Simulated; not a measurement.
Input

```yaml
crystal:
  lattice:
    - [0.0, 5.3877020389, 5.3877020389]
    - [5.3877020389, 0.0, 5.3877020389]
    - [5.3877020389, 5.3877020389, 0.0]
  atoms:
    - { symbol: Hg, position: [0.125, 0.125, 0.125] }
    - { symbol: Hg, position: [0.875, 0.875, 0.875] }
hamiltonian:
  xc: revpbe
  pseudopotentials:
    kind: paw
    paw:
      Hg: "pseudopotentials/Hg.paw"
basis:
  ecutwfc: 420
  fft_grid_basis: typed
kpoints:
  mp_grid: { grid: [6, 6, 6], shift: [0, 0, 0] }
magnetization:
  spin_polarized: false
scf:
  occupations: { method: fermi_dirac, width: 0.1 }
  lower_state_search: "off"
output:
  stress: true
```

and its output:

```
Engine: dft, aarch64-unknown-linux-gnu
Pseudopotentials: kind: paw
Pseudopotential: Hg, paw, valence charge 20, recommended cutoff 420 eV (normal) 
Functional definition: revPBE
  parameter kappa = 1.245
  parameter beta = 0.06672455060314922
  exchange = pbe_x(kappa = kappa, mu = beta*pi^2/3)
  correlation = pbe_c(beta = beta)
Crystal: 2 atoms, lattice volume = 312.781 Å³
Basis set: ecut = 420 eV, 6183 PW (Γ)
Bands: 24, of which v1, the nominal top of the filled ones, is band 20 counted from 1 (19 counted from 0)
Symmetry: 48 space group operations
Space group: Fd-3m (ITA 227), of the structure as read, at distance tolerance 6.8e-5 Å
k-points: 16 of 216
Non-local potential: Hg, projectors of the file, l = 0: 3, l = 1: 2, l = 2: 2, l = 3: 1
PAW form: soft (Blöchl's): semilocal exchange-correlation on the pseudo side does not see the compensation charge
PAW frozen core: Hg, regenerated for the run's functional, and the local potential with it (the file was generated under x = pbe(κ = 0.804, μ = 0.2195149727645171), c = pbe(β = 0.06672455060314922))
PAW one-centre angular grid: Hg, 590 points (default); XC on 64 Gauss nodes
Initial density: superposition of atomic densities (neutral atoms: chi_scale 0, normalization atom), corrected by the library's trained network
Initial wavefunctions: pseudopotential atomic-orbital guess
Functional: x = revpbe(κ = 1.245, μ = 0.2195149727645171), c = pbe(β = 0.06672455060314922)
SCF iter   1: F=—  HF=-27648.067536 eV  |F-HF|=—  |Δ(HF+E_count)|=         —  Δρ=8.33e-4  dr2=4.19e-3  ethr=1.77e-3  ⟨swp⟩=5.5  Hψ=1616  notcnv=0
SCF iter   2: F=—  HF=-27648.067470 eV  |F-HF|=—  |Δ(HF+E_count)|=   6.59e-5  Δρ=3.02e-4  dr2=4.92e-4  ethr=1.05e-5  ⟨swp⟩=2.0  Hψ=705  notcnv=0
SCF iter   3: F=—  HF=-27648.067590 eV  |F-HF|=—  |Δ(HF+E_count)|=   1.20e-4  Δρ=1.27e-4  dr2=9.00e-5  ethr=1.23e-6  ⟨swp⟩=2.6  Hψ=506  notcnv=0
SCF iter   4: F=—  HF=-27648.067596 eV  |F-HF|=—  |Δ(HF+E_count)|=   5.97e-6  Δρ=2.79e-5  dr2=2.43e-6  ethr=2.25e-7  ⟨swp⟩=2.0  Hψ=576  notcnv=0
iter 5 did not close the SCF: its close was put off for the readings that it lacked (scf_convergence_deferred on its scf_iter line)
SCF iter   5: F=-27648.067597 eV  HF=-27648.067597 eV  |F-HF|=4.14e-8  |Δ(HF+E_count)|=   1.07e-6  Δρ=5.89e-6  dr2=8.25e-8  ethr=6.07e-9  ⟨swp⟩=2.0  Hψ=576  notcnv=0
SCF iter   6: F=-27648.067597 eV  HF=-27648.067597 eV  |F-HF|=1.82e-10  |Δ(HF+E_count)|=   2.30e-9  Δρ=5.62e-7  dr2=1.12e-9  ethr=2.06e-10  ⟨swp⟩=3.0  Hψ=1472  notcnv=0
SCF 1 converged in 6 iterations: F = -27648.067597 eV  dr2 = 1.12e-9
SCF converged after 6 iterations
Free energy (F): -27648.067597 eV
Harris-Foulkes:  -27648.067597 eV  (|F-HF|=1.82e-10)
Internal energy: -27648.067597 eV  (E = F + TS)
E sigma→0 (E₀):  -27648.067597 eV
Fermi energy:    -1.271154 eV
--- Per-component energies (eV) ---
  E_band       = -1377.278717
  E_kinetic    = 1211.705895
  E_local      = -10222.134975  (includes V_loc(G=0)·N_el)
  E_nonlocal   = 145.114789
  E_hartree    = 4451.383978
  E_xc         = -440.713376
  E_vxc        = -522.299589  (∫ρ·V_xc dr)
  E_paw        = -19913.896281  (= ΣΔE_a)
  E_vpaw       = -892.438315  (= ΣTr[D̂ρ^β])
  E_aug_tail   = 0.001885  (compensation charges beyond the density's cutoff)
  E_ewald      = -2879.445877
  E_core_change = -0.083637  (= ΣΔE_core)
  E_smearing   = -0.000000  (= −TS)
  E_closure    = -0.000000  (closes the sum)
  Σ components = -27648.067597   (vs F -27648.067597, Δ=0.00e0)
--- Stress (GPa, compression-positive) ---
        0.025437       0.000000      -0.000000
       -0.000000       0.025437      -0.000000
       -0.000000       0.000000       0.025437
  P = ⅓ Tr σ = 0.0254 GPa (0.254 kbar)
```

Cost: the revPBE equation of state behind this (2 atoms in its input) took 3 s (wall time) on 2 threads (processor not recorded). The program was a development build.
